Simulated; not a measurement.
Level of theory: DFT PBE, scalar-relativistic, plane waves, PAW. All cells share a 420 eV cutoff and Γ-centred k meshes spaced about 0.3 Å⁻¹ or finer (0.25 for metals, 2π included). Collinear spin where magnetic atoms keep a moment.

Temperature and zero-point effects are left out.

Two relaxed structures of MnO2:

A. (ferromagnetic moments up to 2.5 μB)

```xyz
3
Lattice="2.8769 0.0000 0.0000 -1.4384 2.4915 0.0000 0.0000 0.0000 5.4306" Properties=species:S:1:pos:R:3 pbc="T T T"
Mn    0.0000    0.0000    0.0000
O     1.4384    0.8305    4.4755
O     0.0000    1.6610    0.9551
```

B. (ferromagnetic moments up to 2.5 μB)

```xyz
6
Lattice="2.8767 0.0000 0.0000 -1.4384 2.4913 0.0000 0.0000 0.0000 11.3253" Properties=species:S:1:pos:R:3 pbc="T T T"
Mn    0.0000    0.0000    5.6626
Mn    0.0000    0.0000    0.0000
O     0.0000    1.6609    0.9552
O     1.4384    0.8304    6.6178
O     0.0000    1.6609    4.7075
O     1.4384    0.8304   10.3701
```

**Question.** Which form is favoured at zero pressure, and by what margin per atom?

**Answer.** They are level within the accuracy (under 1 meV/atom apart). A has the cadmium iodide type, space group P-3m1 (No. 164), 13.0 Å³/atom and a gap of 1.03 eV on its mesh; B has space group P6_3/mmc (No. 194), 13.5 Å³/atom and a gap of 1.05 eV. In A, around Mn lie 6 O at 1.92 Å; around O lie 3 Mn at 1.92 Å. In B, Mn has 6 O at 1.92 Å; O has 3 Mn at 1.92 Å. Both come from trial cells of a structure search, whose lowest cell (P-42_1m, 9.4 Å³/atom) lies 38 meV/atom below the lower of the two. The part of the Crystallography Open Database at hand lists MnO2 in space groups No. 12, 14, 62, 65, 87 and others; no cell shown has one of them.

Weakly bound directions are ill-defined at this level, which has no dispersion term (P-3m1, P6_3/mmc), and this can change margins and order among such cells. Kohn–Sham gaps at this level usually fall short of measured ones. No Hubbard U is applied to the 3d shell of Mn. Another magnetic order may lie lower. With atoms moved at random, A came back. B had no clear such test and can be a saddle point. Some structure types and database cells were kept out of the candidates from the start, so a known form may be missing.

Timing: 3 of the runs behind this (PBE cell relaxation; inputs of 3 to 12 atoms) needed 25 s to 9.6 min of wall time each, on one thread of Arm Neoverse V1. Launch command: `dft run input.yaml --threads 1 --pin off --max-ram 2560MiB --backend cpu --events-out ev --progress --plain --runs-dir out`. The hosts were shared, and the program was a development build.
